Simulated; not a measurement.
## ThCr2Si2-type RaCu₂Ge₂

Method: PBE, scalar-relativistic; no spin polarisation; PAW, 600 eV, Γ-centred 10×10×10 mesh, 0.05 eV Gaussian smearing; PAW files: the program's generated set soft_2.

```xyz
5
Lattice="-2.2027 2.2027 5.7085 2.2027 -2.2027 5.7085 2.2027 2.2027 -5.7085" Properties=species:S:1:pos:R:3 pbc="T T T"
Ra    0.0000    0.0000    0.0000
Cu    0.0000    2.2027    2.8543
Cu    2.2027    0.0000    2.8543
Ge    0.0000    0.0000    4.0162
Ge    0.0000    0.0000    7.4009
```

The structure was built from a prototype; whether the compound forms in it isn't claimed.

The geometry was relaxed with PBE to a residual pressure of 0.1 GPa and stays fixed; the gap of the first row includes a band path, the others are on their meshes. A negative pressure means that the level wants a smaller cell.

| level | k-mesh | gap (eV) | P (GPa) | rough cost (core-min) |
| --- | --- | --- | --- | --- |
| PBE | 10×10×10 | metal | 0.1 | – |
| r²SCAN | 10×10×10 | metal | -1.4 | 5 |
| LDA | 10×10×10 | metal | -5.5 | 2.9 |
| PBE with spin–orbit coupling | 10×10×10 | metal | 0.0 | 22 |

(1) And under PBEsol (10×10×10): gap, pressure?

Answer:

(1) Gap zero (metallic), pressure -3.4 GPa; cost roughly 2.9 core-minutes.

**Reading the ladder.**

The pressures rise from LDA over PBEsol to PBE. The gradient terms favour an uneven density and so weaken the binding; PBEsol's are smaller than PBE's, and LDA has none.

Pressures are a third of the stress tensor's trace; costs are rough, on shared cores.
